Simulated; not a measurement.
**LaPd3 (AuCu3 type): equation of state and elastic constants**

One table from this session's results is given with a row withheld; the runs are named, their logs left out.

Method: DFT PBE, scalar-relativistic, plane waves, PAW.

2 further runs of the same task are left out: 2 that didn't finish.

### The structure to begin with

Symmetry: Pm-3m, No. 221, cubic system. Conventional cell: a = 4.230 Å, b = 4.230 Å, c = 4.230 Å, α = 90.00°, β = 90.00°, γ = 90.00°. La (site symmetry m-3m) has 12 Pd at 2.99 Å as nearest neighbours. Pd (site symmetry 4/mmm) has 4 La at 2.99 Å and 8 Pd at 2.99 Å as nearest neighbours.

Coordinates:

```
La Pd
1.0
     4.22977    0.00000    0.00000
     0.00000    4.22977    0.00000
     0.00000    0.00000    4.22977
La Pd
1 3
Direct
  0.00000 0.00000 0.00000
  0.00000 0.50000 0.50000
  0.50000 0.50000 0.00000
  0.50000 0.00000 0.50000
```

An earlier run at PBE left this cell at 18.919 Å³/atom and 0.00 GPa (8×8×8 mesh).

Volume factors to run: 0.980, 1.020, 0.960, 1.040, 1.070, 1.100, 0.945.

The first run:

Contents of input.yaml:

```yaml
crystal:
  lattice:
    - [4.2013782305, 0.0, 0.0]
    - [0.0, 4.2013782305, 0.0]
    - [0.0, 0.0, 4.2013782305]
  atoms:
    - { symbol: La, position: [0.0, 0.0, 0.0] }
    - { symbol: Pd, position: [0.0, 0.5, 0.5] }
    - { symbol: Pd, position: [0.5, 0.5, 0.0] }
    - { symbol: Pd, position: [0.5, 0.0, 0.5] }
basis:
  ecutwfc: 420
  ecutrho_ratio: 4
kpoints:
  mp_grid: { grid: [8, 8, 8] }
hamiltonian:
  xc: pbe
scf:
  occupations: { method: gaussian, width: 0.05 }
output:
  forces: true
  stress: true
  eigenvalues: true
```

Launch:

```console
dft run input.yaml --threads 2 --pin off --max-ram 2662MiB --backend cpu --events-out ev --progress --plain --runs-dir out
```

Steps of the session up to this table: Scaling the volume by 0.980; Scaling the volume by 1.020; Volume × 0.960; At 1.040 of the relaxed volume; Volume × 1.070; At 1.100 of the relaxed volume; Scaling the volume by 0.945.

One of the session's tables, all rows but one given; the rest of the session is left out.

```
volume (Å³/atom)  energy (meV/atom)  pressure (GPa)
          17.878              21.82            7.11
          18.162                  ?               ?
          18.540               2.68            2.32
          18.919               0.00            0.00
          19.297               2.49           -2.06
          19.675               9.54           -3.87
          20.243              27.52           -6.20
          20.810              53.04           -8.15
```

Estimate the missing values for volume (Å³/atom) = 18.162.

Worked estimate for «energy (meV/atom)». A straight line through the neighbours (17.878, 21.82) and (18.540, 2.68) gives 21.82 + (2.68 − 21.82) × (18.162 − 17.878) / (18.540 − 17.878) = 13.61; a parabola fitted to 3 rows on both sides gives 11.36.

**Answer.** energy (meV/atom): 11.19; pressure (GPa): 4.94. In «energy (meV/atom)» the line misses by +2.42 and the parabola by +0.17.

volume (Å³/atom), energy (meV/atom) and a bar:
```
    17.88       21.8 ############
    18.16       11.2 ######
    18.54        2.7 ##
    18.92        0.0 
    19.30        2.5 #
    19.68        9.5 #####
    20.24       27.5 ################
    20.81       53.0 ##############################
```

Wall-clock times with 4 atoms in the input, where recorded: PBE single point (8 runs), 4.8 to 35 s each; PBE elastic-constant run, 63 s. They ran on 2 threads of Arm Neoverse N1. Each time covers all that its run computed. The hosts were shared, so the times are rough. The program was a development build.
